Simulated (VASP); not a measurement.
# PbTe: G0W0 on PBE, bands on a path

PbTe, Fm-3m (no. 225), 2 atoms in the cell. PBE, GW bands on a path; PAW potentials Pb_d_GW, Te_GW (PBE set).

GW scheme: G0W0; Iterations: 1; Orbital cutoff (eV): 300; Response cutoff (eV): 130; Empty bands, in units of the plane waves under the response cutoff: 1; Frequency points: 96.

## Input

INCAR.step1:
```
  PREC = Accurate
  ENCUT = 300
  ISMEAR = 0
  SIGMA = 0.05
  LASPH = True
  LREAL = False
  GGA = PE
  ALGO = Normal
  EDIFF = 1E-8
  NELM = 150
  LWAVE = True
  LCHARG = False
  KPAR = 4
```

INCAR.step2, as INCAR.step1 but for:
```
- ALGO = Normal
- NELM = 150
+ ALGO = Exact
+ NELM = 1
+ ISTART = 1
+ NBANDS = 236
+ LOPTICS = True
```

INCAR.step3:
```
  PREC = Accurate
  ENCUT = 300
  ISMEAR = 0
  SIGMA = 0.05
  LASPH = True
  LREAL = False
  GGA = PE
  ALGO = EVGW0
  NBANDS = 236
  NBANDSGW = 19
  ENCUTGW = 130
  NOMEGA = 96
  PRECFOCK = Fast
  ISTART = 1
  LWAVE = False
  LCHARG = False
  NELMGW = 1
  OMEGAMAX = 20
  KPAR = 4
```

KPOINTS:
```
k-points
0
Gamma
  4 4 4
```

KPOINTS_OPT:
```
path GXWKGLUWLK,UX
12
line-mode
reciprocal
 0.0000000000  0.0000000000  0.0000000000  G
 0.5000000000  0.0000000000  0.5000000000  X

 0.5000000000  0.0000000000  0.5000000000  X
 0.5000000000  0.2500000000  0.7500000000  W

 0.5000000000  0.2500000000  0.7500000000  W
 0.3750000000  0.3750000000  0.7500000000  K

 0.3750000000  0.3750000000  0.7500000000  K
 0.0000000000  0.0000000000  0.0000000000  G

 0.0000000000  0.0000000000  0.0000000000  G
 0.5000000000  0.5000000000  0.5000000000  L

 0.5000000000  0.5000000000  0.5000000000  L
 0.6250000000  0.2500000000  0.6250000000  U

 0.6250000000  0.2500000000  0.6250000000  U
 0.5000000000  0.2500000000  0.7500000000  W

 0.5000000000  0.2500000000  0.7500000000  W
 0.5000000000  0.5000000000  0.5000000000  L

 0.5000000000  0.5000000000  0.5000000000  L
 0.3750000000  0.3750000000  0.7500000000  K

 0.6250000000  0.2500000000  0.6250000000  U
 0.5000000000  0.0000000000  0.5000000000  X
```

POSCAR:
```
TePb
1.0
    0.0000000000      3.2310000000      3.2310000000
    3.2310000000      0.0000000000      3.2310000000
    3.2310000000      3.2310000000      0.0000000000
Pb Te
1 1
Direct
    0.0000000000      0.0000000000      0.0000000000
    0.5000000000      0.5000000000      0.5000000000
```

Commands (each step's output is kept before the next begins):
```
cat potpaw_PBE.64/Pb_d_GW/POTCAR potpaw_PBE.64/Te_GW/POTCAR > POTCAR
cp INCAR.step1 INCAR
mpirun -np 4 vasp_std > vasp.out
rm KPOINTS_OPT
cp INCAR.step2 INCAR
mpirun -np 4 vasp_std > vasp.out
cp INCAR.step3 INCAR
mpirun -np 4 vasp_std > vasp.out
```

## Result

- Quasiparticle gap on the path (eV): 1.06
- Starting gap on the path (eV): 0.73
- Direct quasiparticle gap on the path (eV): 1.06
- Direct starting gap on the path (eV): 0.73
- Correction of the gap between the band edges on the mesh (eV): 0.33
- Shift of the valence top (eV): -0.69
- Shift of the conduction bottom (eV): -0.36

Band edges at the points of the path that lie on the mesh, from the valence top (eV):

| point | highest filled, start | highest filled, quasiparticle | lowest empty, start | lowest empty, quasiparticle |
|---|---|---|---|---|
| G | -1.35 | -1.17 | 4.07 | 4.31 |
| X | -2.80 | -2.65 | 3.30 | 3.48 |
| W | -0.36 | -0.24 | 1.67 | 1.89 |
| L | 0.00 | 0.00 | 0.73 | 1.06 |

The bands on the path are those of PBE moved by quasiparticle shifts. At path points that lie on the mesh the shifts are the computed ones, and between them they are interpolated.

Limits: spin-orbit coupling is left out, which can change the gap by several tenths of an eV or more with Pb and Te.

VASP 6.6.1 took 328 s on 4 cores (AMD EPYC 7R43 (Zen 3)), a shared host.
